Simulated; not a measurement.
**ThSb (PtS type): equation of state**

One table from this session's results is given with a row withheld; the runs are named, their logs left out.

Method: DFT PBEsol, scalar-relativistic, plane waves, PAW.

## Starting point

Symmetry: P4_2/mmc, No. 131, tetragonal system. The conventional cell has a = 4.266 Å, b = 4.266 Å, c = 8.780 Å, α = 90.00°, β = 90.00°, γ = 90.00°. Around Th (site symmetry mmm) lie 4 Sb at 3.06 Å. Sb (site symmetry -4m2) has 4 Th at 3.06 Å as nearest neighbours.

As a file:

```cif
data_structure
_symmetry_space_group_name_H-M 'P4_2/mmc'
_symmetry_Int_Tables_number 131
_cell_length_a 4.2657
_cell_length_b 4.2657
_cell_length_c 8.7799
_cell_angle_alpha 90.000
_cell_angle_beta 90.000
_cell_angle_gamma 90.000
_cell_volume 159.76
loop_
_atom_site_label
_atom_site_type_symbol
_atom_site_symmetry_multiplicity
_atom_site_Wyckoff_symbol
_atom_site_fract_x
_atom_site_fract_y
_atom_site_fract_z
_atom_site_occupancy
Th1 Th 2 c 0.00000 0.50000 0.00000 1
Sb1 Sb 2 e 0.00000 0.00000 0.25000 1
```

An earlier run at PBEsol left this cell at 39.941 Å³/atom and -0.02 GPa (8×8×4 mesh).

Volume factors to run: 0.980, 1.020, 0.960, 1.040.

The first run:

input.yaml

```yaml
crystal:
  lattice:
    - [4.2371192213, 0.0, 0.0]
    - [0.0, 4.2371192213, 0.0]
    - [0.0, 0.0, 8.7209562192]
  atoms:
    - { symbol: Th, position: [0.0, 0.5, 0.0] }
    - { symbol: Th, position: [0.5, 0.0, 0.5] }
    - { symbol: Sb, position: [0.0, 0.0, 0.25] }
    - { symbol: Sb, position: [0.0, 0.0, 0.75] }
basis:
  ecutwfc: 420
  ecutrho_ratio: 4
kpoints:
  mp_grid: { grid: [8, 8, 4] }
hamiltonian:
  xc: pbesol
scf:
  occupations: { method: gaussian, width: 0.05 }
output:
  forces: true
  stress: true
  eigenvalues: true
relax:
  f_tol: 0.01
  max_steps: 40
  cell: { stress_tol: 0.1, fix: [volume] }
```

The run is started by

```console
> dft run input.yaml --threads 4 --pin off --max-ram 4096MiB --backend cpu --events-out ev --progress --plain --runs-dir out
```

Steps of the session up to this table: Scaling the volume by 0.980; At 1.020 of the relaxed volume; Scaling the volume by 0.960; Scaling the volume by 1.040.

One of the session's tables, all rows but one given; the rest of the session is left out.

It belongs to the step «The fit». 

| volume (Å³/atom) | energy (meV/atom) | pressure (GPa) |
| --- | --- | --- |
| 38.343 | 7.67 | 1.65 |
| 39.142 | 1.87 | 0.75 |
| 39.941 | 0.00 | -0.02 |
| 40.740 | ? | ? |
| 41.539 | 6.74 | -1.41 |

Estimate the missing values for volume (Å³/atom) = 40.740.

Worked estimate for «energy (meV/atom)». A straight line through the neighbours (39.941, 0.00) and (41.539, 6.74) gives 0.00 + (6.74 − 0.00) × (40.740 − 39.941) / (41.539 − 39.941) = 3.37; a parabola fitted to 3 rows on both sides gives 1.62.

As computed: energy (meV/atom): 1.65; pressure (GPa): -0.68. In «energy (meV/atom)» the line misses by +1.72 and the parabola by -0.03.

Wall time of the runs with 4 atoms in the input, where recorded: PBEsol fixed-volume relaxation (2 runs), 33 to 34 s each; PBEsol single point, 35 s. They ran on 4 threads of Arm Neoverse N1. Each time covers all that its run computed. The hosts were shared, so the times are rough. The program was a development build.
